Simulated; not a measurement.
# Ag2PdO2: phonons across the zone

Theory: DFT PBE, scalar-relativistic, plane waves, PAW. Settings: 420 eV plane-wave cutoff, Γ-centred 12×12×4 mesh, Gaussian smearing of 0.10 eV. No spin polarisation. Phonons by linear response, acoustic sum rule imposed.

Equilibrium structure at this level:
```
CELL_PARAMETERS angstrom
3.11737 0.00000 0.00000
-1.55869 2.69972 0.00000
0.00000 0.00000 8.78839
ATOMIC_POSITIONS crystal
Ag 0.66667 0.33333 0.87520
Ag 0.33333 0.66667 0.12480
Pd 0.00000 0.00000 0.50000
O 0.66667 0.33333 0.61800
O 0.33333 0.66667 0.38200
```

The structure comes from a generated guess, relaxed at this level; another structure or a mixture of phases may lie lower. In a metal, frequencies and elastic constants depend on the k mesh and the smearing, soft modes and shear constants most. Some empty bands missed the eigensolver's threshold. The q mesh is coarse, so values between its points are rough.

Force constants from linear response on a 3×3×1 q mesh.

**Question.** Is the structure dynamically stable on this mesh?

**Answer.** Yes, on this mesh: no mode is imaginary. Between the mesh points the interpolation dips to 24i cm⁻¹.

**Question.** Give the frequencies (cm⁻¹; i marks imaginary ones) at the irreducible q points, in fractions of the reciprocal vectors.

**Answer.**
| q | star | frequencies |
| --- | --- | --- |
| 0.000 0.000 0.000 | 1 | 0 0 0 37 37 63 63 147 161 327 327 459 474 474 515 |
| 0.000 0.333 0.000 | 6 | 37 60 65 74 88 97 128 150 179 293 369 406 430 458 475 |
| 0.333 0.333 0.000 | 2 | 59 59 60 82 132 132 170 229 229 332 332 388 390 457 457 |

The PBE phonon run behind this needed 8.7 min of wall time on 3 threads of Intel Xeon Platinum 8488C (Sapphire Rapids), with a peak memory of 2.4 GiB. Command: `dft run input.yaml --threads 3 --pin off --max-ram 7680MiB --backend cpu --events-out ev --progress --plain --runs-dir out`. The host was shared, so the time is rough. The program was a development build.
